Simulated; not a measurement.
# Calculated with an electronic-structure code: LuAl2Ge2, settings compared

Run with:

```bash
dft run input.yaml --threads 1 --pin off --max-ram 2560MiB --backend cpu --events-out ev --progress --plain --runs-dir out
```

input.yaml:

```yaml
crystal:
  lattice:
    - [4.07967632, 0.00016902, 0.00045138]
    - [-2.03969151, 3.53335575, 0.00017797]
    - [0.00071683, 0.00074069, 6.48774766]
  atoms:
    - { symbol: Al, position: [0.314792, 0.694336, 0.612879] }
    - { symbol: Al, position: [0.684163, 0.318618, 0.362859] }
    - { symbol: Lu, position: [0.956449, 0.982844, 0.005738] }
    - { symbol: Ge, position: [0.288496, 0.672107, 0.237462] }
    - { symbol: Ge, position: [0.679512, 0.32928, 0.748801] }
kpoints:
  mp_grid: { grid: [5, 5, 3], shift: [0.0, 0.0, 0.5] }
magnetization:
  spin_polarized: false
scf:
  occupations: { method: fermi_dirac }
hamiltonian:
  pseudopotentials: { kind: paw }
  xc: r2scan
basis:
  ecutwfc: 500
output:
  forces: true
  stress: true
  eigenvalues: true
  write_density: true
  write_potential: true
  elf: true
  volumetric_format: npy
```

Origin of the cell: a known structure type with other elements, at an estimated volume, so it need not be a known compound.

The smearing width isn't typed, so it takes its default of 0.1 eV.

Output of this run (shortened):

```
Pseudopotentials: kind: paw
Pseudopotential: Al, paw, valence charge 3, recommended cutoff 500 eV (meta_gga), Al.paw
Pseudopotential: Lu, paw, valence charge 25, recommended cutoff 500 eV (meta_gga), Lu.paw
Pseudopotential: Ge, paw, valence charge 14, recommended cutoff 500 eV (meta_gga), Ge.paw
Functional definition: r2SCAN
  exchange = r2scan_x(k0 = k0, k1 = k1, a1 = a1)
  correlation = r2scan_c
Crystal: 5 atoms, lattice volume = 93.523 Å³
Basis set: ecut = 500 eV, 2333 PW (Γ), exchange–correlation on 120×120×192 points (64 copies of the dense FFT grid, shifted against one another)
Bands: 36, of which v1, the nominal top of the filled ones, is band 30 counted from 1 (29 counted from 0)
Symmetry: 1 space group operations
[… 11 lines left out …]
Initial density: superposition of atomic densities (neutral atoms: chi_scale 0, normalization atom), corrected by the library's trained network
Functional: x = r2scan, c = r2scan; τ floored in thin density (d = 2e-4 eV/Å³)
SCF iter   1: F=—  HF=-24431.647754 eV  Δρ=7.50e-3  dr2=6.14e-2  dr2_τ=3.93e-2
SCF iter   2: F=—  HF=-24431.698809 eV  Δρ=4.83e-3  dr2=2.12e-2  dr2_τ=2.79e-3
SCF iter   3: F=—  HF=-24431.689417 eV  Δρ=2.96e-3  dr2=1.11e-2  dr2_τ=1.26e-4
SCF iter   4: F=—  HF=-24431.688666 eV  Δρ=1.25e-3  dr2=2.07e-3  dr2_τ=6.04e-5
SCF iter   5: F=—  HF=-24431.688265 eV  Δρ=3.47e-4  dr2=1.28e-4  dr2_τ=2.55e-6
SCF iter   6: F=—  HF=-24431.688304 eV  Δρ=1.42e-4  dr2=3.08e-5  dr2_τ=5.81e-7
SCF iter   7: F=—  HF=-24431.688315 eV  Δρ=4.30e-5  dr2=3.05e-6  dr2_τ=3.03e-7
SCF iter   8: F=—  HF=-24431.688315 eV  Δρ=1.78e-5  dr2=5.09e-7  dr2_τ=1.63e-8
SCF iter   9: F=—  HF=-24431.688316 eV  Δρ=1.26e-5  dr2=1.28e-7  dr2_τ=2.06e-9
SCF iter  10: F=-24431.688315 eV  HF=-24431.688315 eV  Δρ=2.66e-6  dr2=9.28e-9  dr2_τ=4.73e-10
SCF 1 converged in 10 iterations: F = -24431.688315 eV  dr2 = 9.28e-9
SCF converged after 10 iterations
Free energy (F): -24431.688315 eV
Harris-Foulkes:  -24431.688315 eV  (|F-HF|=2.34e-9)
Internal energy: -24431.638885 eV  (E = F + TS)
E sigma→0 (E₀):  -24431.663600 eV
Entropy (-TS):   -0.049431 eV (-9.886 meV/atom)
Fermi energy:    12.204502 eV
--- Per-component energies (eV) ---
  E_band       = -257.845652
  E_kinetic    = 698.449024
  E_local      = -13079.154129  (includes V_loc(G=0)·N_el)
  E_nonlocal   = 1429.733019
  E_hartree    = 5729.953370
  E_xc         = -431.788398
  E_vxc        = -497.916097  (∫ρ·V_xc dr)
  E_paw        = -12397.744652  (= ΣΔE_a)
  E_vpaw       = -295.182218  (= ΣTr[D̂ρ^β])
  E_aug_tail   = 0.000040  (compensation charges beyond the density's cutoff)
  E_vtau       = 26.319214  (kinetic-family band-sum trace: ∫τ·v_τ [+ j·A + Jᵃ·Aᵃ] dr)
  E_ewald      = -6379.472935
  E_core_change = -1.614225  (= ΣΔE_core)
  E_smearing   = -0.049431  (= −TS)
  Σ components = -24431.688315   (vs F -24431.688315, Δ=0.00e0)
--- Forces (eV/Å), atoms counted from 1 ---
  atom   1  Al     1.020666    -0.637669     1.056886
  atom   2  Al    -1.852520    -0.002432    -0.087263
  atom   3  Lu     0.310476     0.306474    -0.623294
  atom   4  Ge     2.003430    -0.137452    -0.245824
  atom   5  Ge    -1.482042     0.471084    -0.100506
  max |Σ_I F_I| component: 9.83e-6 eV/Å
--- Stress (GPa, compression-positive) ---
        8.631767       3.886601      -1.270808
        3.886602      10.419322      -0.698962
       -1.270808      -0.698962       7.529724
  P = ⅓ Tr σ = 8.8603 GPa (88.603 kbar)
```

The same input was run again with these changes:

1. `scf.lower_state_search` default → light
2. `kpoints.mp_grid.grid` [5, 5, 3] → [3, 3, 2]; `basis.xc_grid` default → 3
3. `hamiltonian.xc` r2scan → rpbe
4. `scf.max_iter` default → 3

| run | end | SCF iterations | P (GPa) | max force component (eV/Å) | moment (μB) | ΔE(σ→0) (meV/atom) |
| --- | --- | --- | --- | --- | --- | --- |
| base | converged | 10 | 8.86 | 2.003 | – | 0 |
| 1 | converged | 10 | 8.86 | 2.003 | – | 0.00 |
| 2 | converged | 9 | 8.16 | 1.943 | – | 40.28 |
| 3 | converged | 8 | 12.88 | 2.051 | – | – |
| 4 | SCF not converged | 3 | – | – | – | – |

Energies are compared only where functional, datasets, charge and starting cell are the same.

Not properties of the system: run 2 (too coarse or loose: `kpoints.mp_grid.grid` = [3, 3, 2]).

Caveats of the base run: no moments, though an odd count or open d shells may carry them; no spin-orbit coupling, though heavy elements are present; the k mesh is coarse if the cell is a metal.

Run 3: forces of this functional can be a tenth off on datasets made under PBE.

The base run ran for 30 s on 1 thread of Intel(R) Xeon(R) 6975P-C (Granite Rapids) (shared host), peak memory 0.59 GiB, from the program's own first density.
